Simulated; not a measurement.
Computed with an electronic-structure code, DFT PBE, scalar-relativistic, plane waves, PAW. Several structures of ScAl₂N₃ from a search were relaxed, and the powder pattern of one of them was computed from 10° to 70° in 2θ (λ = 1.5406 Å).

Cu Kα1 powder pattern (kinematic, no thermal factors).
2θ (°) (relative intensity): 17.95 (4), 18.00 (2), 25.31 (14), 31.38 (89), 31.48 (50), 35.72 (89), 36.23 (100), 36.31 (45), 36.36 (7), 36.47 (4), 40.25 (4), 40.28 (1), 40.79 (5), 48.27 (31), 48.34 (20), 48.84 (3), 48.95 (2), 51.89 (4), 51.97 (3), 52.27 (2), 52.33 (1), 55.81 (28), 55.99 (55), 61.96 (2), 62.06 (2), 64.51 (40), 64.56 (19), 65.49 (9), 65.71 (3), 68.05 (21), 68.21 (42), 68.42 (15), 68.63 (9)

Question: Which structure gives it?
A.

Space group Immm (No. 71). a = 2.973 Å, b = 4.325 Å, c = 8.919 Å, α = 90.00°, β = 90.00°, γ = 90.00°
| atom | site | symmetry | x | y | z |
| --- | --- | --- | --- | --- | --- |
| Sc | 2a | mmm | 0.0000 | 0.0000 | 0.0000 |
| Al | 4i | mm2 | 0.0000 | 0.0000 | 0.6680 |
| N | 4j | mm2 | 0.5000 | 0.0000 | 0.8205 |
| N | 2d | mmm | 0.0000 | 0.5000 | 0.0000 |

B.

Space group Cmc2_1 (No. 36). a = 9.876 Å, b = 5.680 Å, c = 5.023 Å, α = 90.00°, β = 90.00°, γ = 90.00°
```tsv
atom	site	symmetry	x	y	z
Sc	4a	m..	0.0000	0.3223	0.5214
Al	8b	1	0.6712	0.6645	0.0051
N	8b	1	0.6809	0.6516	0.6266
N	4a	m..	0.0000	0.3091	0.0902
```

C.

Space group P-3m1 (No. 164). a = 2.997 Å, b = 2.997 Å, c = 7.307 Å, α = 90.00°, β = 90.00°, γ = 120.00°
```tsv
atom	site	symmetry	x	y	z
Sc	1a	-3m.	0.0000	0.0000	0.0000
Al	2d	3m.	0.6667	0.3333	0.6605
N	2d	3m.	0.3333	0.6667	0.8160
N	1b	-3m.	0.0000	0.0000	0.5000
```

Answer: B. Its strongest line, at 2θ = 36.23°, has d = λ/(2 sin θ) = 2.478 Å and is the (3 1 1) reflection of the conventional Cmc2_1 cell with a = 9.876 Å, b = 5.680 Å, c = 5.023 Å. The others have their strongest lines at 42.7° (P-3m1); 43.0° (Immm). In energy it is the lowest of those shown.

These are computed cells and needn't be stable.

Run times: 3 of the runs behind this (PBE cell relaxation; inputs of 6 to 12 atoms) took 15 to 66 s of wall time each, on one thread of Intel Xeon 6975P-C (Granite Rapids). Launch command: `dft run input.yaml --threads 1 --pin off --max-ram 2560MiB --backend cpu --events-out ev --progress --plain --runs-dir out`. The hosts were shared, so the times are rough. The program was a development build.
